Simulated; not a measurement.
# Sc and Ta on the sites of hcp: ordering energies of Sc2Ta

Method: DFT PBE, scalar-relativistic, plane waves, PAW. Settings: cutoff 420 eV, Γ-centred meshes spaced at most about 0.3 Å⁻¹, and about 0.25 Å⁻¹ or finer for metals (2π included), Gaussian smearing. No spin polarisation.

All energies are static (0 K, no zero-point motion). Each row is a relaxed arrangement of Sc and Ta on shared sites of the hcp type. The column n gives the unlike atoms among the 12 nearest shared sites, averaged over those sites; energies count from the lowest row.

| row | space group | source | atoms | n (of 12) | V (Å³/atom) | gap on mesh (eV) | ΔE (meV/atom) |
| --- | --- | --- | --- | --- | --- | --- | --- |
| 1 | P-3m1 (No. 164) | invented | 6 | 2.00 | 21.75 | 0 | 77 |
| 2 | P6_3/mmc (No. 194) | invented | 6 | 4.00 | 21.70 | 0 | ? |
| 3 | Cmcm (No. 63) | invented | 6 | 6.67 | 21.63 | 0 | 0 |

The cell of row 2:

```
Sc Ta
1.0
     3.13073    0.00000    0.00000
    -1.56536    2.71129    0.00000
     0.00000    0.00000   15.33521
Sc Ta
4 2
Direct
  0.33333 0.66667 0.90882
  0.66667 0.33333 0.40882
  0.33333 0.66667 0.59118
  0.66667 0.33333 0.09118
  0.33333 0.66667 0.25000
  0.66667 0.33333 0.75000
```

**Question.** Take rows 1 and 3 to fix a model with nearest pairs alone, and estimate the missing value.

**Answer.** The slope is (0 − 77)/(6.67 − 2.00) = -16.5 meV/atom for each unlike neighbour. At n = 4.00 that gives 77 + (-16.5) × (4.00 − 2.00) = 44 meV/atom. The computed value is 47 meV/atom, so the model is off by -3. For this one row the model comes near; strain from unlike sizes and farther pairs are left out.

These runs have no spin–orbit coupling, which can matter for Ta. The one arrangement computed on the fcc type lies 77 meV/atom higher than the lowest row. Only small cells were tried. Some candidate types were left out of the draw beforehand, so a known form may be missing.
